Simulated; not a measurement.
Theory: DFT PBE, scalar-relativistic, plane waves, PAW. All cells share a 420 eV cutoff and Γ-centred k meshes spaced about 0.3 Å⁻¹ or finer (0.25 for metals, 2π included). Collinear spin where magnetic atoms keep a moment.

Temperature and zero-point effects are left out.

Two relaxed structures of Ta₄NiO₁₁:

A. (ferromagnetic moments up to 0.6 μB)

```
Ta Ni O
1.0
     1.95495  -14.82973    0.00000
     1.95495   14.82973    0.00000
     0.00000    0.00000    3.88590
Ta Ni O
4 1 11
Direct
  0.20437 0.79563 0.00000
  0.92451 0.07549 0.00000
  0.07549 0.92451 0.00000
  0.79563 0.20437 0.00000
  0.50000 0.50000 0.00000
  0.13987 0.86013 0.00000
  0.72107 0.27893 0.00000
  0.43645 0.56355 0.00000
  0.56355 0.43645 0.00000
  0.00000 0.00000 0.00000
  0.86013 0.13987 0.00000
  0.27893 0.72107 0.00000
  0.92790 0.07210 0.50000
  0.07210 0.92790 0.50000
  0.79436 0.20564 0.50000
  0.20564 0.79436 0.50000
```

B. (ferromagnetic moments up to 1.5 μB)

```
Ta Ni O
1.0
     6.17146    0.00000    0.00000
    -3.08573    5.34464    0.00000
     0.00000    0.00000    6.21832
Ta Ni O
4 1 11
Direct
  0.02524 0.69171 0.00000
  0.30829 0.33353 0.00000
  0.66647 0.97476 0.00000
  0.66667 0.33333 0.50000
  0.00000 0.00000 0.50000
  0.91532 0.62663 0.30970
  0.91532 0.62663 0.69030
  0.37337 0.28869 0.69030
  0.37337 0.28869 0.30970
  0.33333 0.66667 0.00000
  0.71131 0.08468 0.30970
  0.71131 0.08468 0.69030
  0.00000 0.00000 0.00000
  0.39484 0.05192 0.00000
  0.65708 0.60516 0.00000
  0.94808 0.34292 0.00000
```

Question: Which form is favoured at zero pressure, and by what margin per atom?

Answer: A is lower, by 0.31 eV/atom. A has space group Cmmm (No. 65), 14.1 Å³/atom and no gap on its mesh; B has space group P-6 (No. 174), 12.8 Å³/atom and a gap of 0.21 eV. Counting O atoms around Ni and Ta (those within 1.25 times the shortest such distance or 1.15 times the sum of covalent radii; a plus sign parts nearer from farther groups; the shortest distance is added where it is long for a bond; a slash parts the counts of unlike sites), A has Ta 5+1, Ni 4 and B has Ta 6/6+1, Ni 6 from 2.4 Å. The lower one is the more open, so pressure narrows the difference. In A, around Ta on its first site lie 5 O at 1.91–2.02 Å and 1 O at 2.21 Å; Ni is surrounded by 4 O at 1.88–1.95 Å and 4 Ta at 2.97 Å; O on a site of symmetry m2m has 2 Ta at 1.91 Å; 6 more sites not described. In B, Ta on a site of symmetry m has 6 O at 1.96–2.06 Å and 1 O at 2.25 Å; around Ni lie 6 O at 2.40 Å; O on a site of symmetry 1 has 2 Ta at 2.01–2.06 Å, 2 O at 2.37–2.46 Å and 1 Ni at 2.40 Å; 4 more sites not described. Both come from trial cells of a structure search.

Spin–orbit coupling, which can matter for Ta, is left out. Kohn–Sham gaps at this level usually fall short of measured ones. No Hubbard U is applied to the open shell of Ni. The magnetic state reached may not be the lowest. Small gaps are read on the mesh alone, and bands can cross between its points. In such compounds a missing gap is often an artefact of a semilocal functional without U, since the open shell pins the Fermi level. A has imaginary phonons (to 56i cm⁻¹ on its k mesh, which matters in a metal), so it may be a saddle point. A kick in its own cell came back all the same. Other cells relaxed within their symmetry can be saddle points. Some candidate types were left out of the draw beforehand, so a known form may be missing.

The preference for A is large and probably reflects how well each framework accommodates its cations. Charge balance gives pentavalent Ta with an empty d shell and divalent Ni. In A, Ni has four short bonds in a square plane, a geometry that this ion favours when its d electrons pair. In B it sits in a trigonal prism with all six contacts at 2.40 Å, too long for normal Ni–O bonds, so it is underbonded despite the higher count. The weak ligand field fits the larger moment. Since Ni is a small minority of the atoms, the Ta–O network must probably contribute too; the O–O contacts of 2.37–2.46 Å in B suggest repulsion within its denser packing.

Square-planar divalent Ni is normally diamagnetic, so the moment and metallicity of A are unexpected and probably stem from overly delocalised Ni d states in the semilocal description. The energies rank these two forms only and don't show that either resists decomposition into the binary oxides.

Wall time of the runs, where recorded: PBE cell relaxation (2 runs, 16 atoms), 54 s to 2.6 min each on 5 threads; PBE phonon run, 26 min on 12 threads. They ran on Intel Xeon 6975P-C (Granite Rapids). Launch command of the longest: `dft run input.yaml --threads 12 --pin off --max-ram 43008MiB --backend cpu --events-out ev --progress --plain --runs-dir out`. Each time covers all that its run computed. The hosts were shared, and the program was a development build.
